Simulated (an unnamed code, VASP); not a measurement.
# Two plane-wave programs on AlO

```
Al O
1.0
     2.76919    0.00000    0.00000
     0.00000    2.76919    0.00000
     0.00000    0.00000    2.76919
Al O
1 1
Direct
  0.50000 0.50000 0.50000
  0.00000 0.00000 0.00000
```

The cell was built by a generator and needn't be a form met in nature.

Alike in both runs: task single point; functional PBE; k mesh 10 × 10 × 10; occupations fermi-dirac, width 0.05 eV; no spin polarisation.

```csv
,VASP,unnamed code
version,VASP 6.6.1,unnamed code
potentials or method,"VASP PAW PBE potentials, release 64 (Al, O)",unnamed-code PAW
plane-wave cutoff (eV),520,420
valence electrons in the cell,9,9
```

```tsv
	VASP	unnamed code	unnamed code less VASP
gap on the k mesh at the Fermi level (eV)	none	none	-
pressure (GPa)	-0.1	0.0	+0.15
```

A gap of «none» marks a metal or a gap that the smearing closes. The functional is the same, so the differences come from potentials, cutoffs and numerics.

Caveats: an odd number of electrons without spin polarisation forces a metal; a magnetic or distorted state may lie lower; the pressure holds a Pulay correction of +0.6 GPa for the finite cutoff (unnamed code).

Cost of the runs:

- unnamed code: 1.1 s of wall time on 2 threads of an Intel Xeon at 2.5 GHz (Skylake/Cascade Lake), started by `dft run input.yaml --threads 2 --pin off --max-ram 5632MiB --backend cpu --events-out ev --progress --plain --runs-dir out`.

Each run was timed once on a host shared with other jobs, which can slow it. A run may also have computed things that aren't shown. The unnamed code was a development build. These times show the scale of the cost.
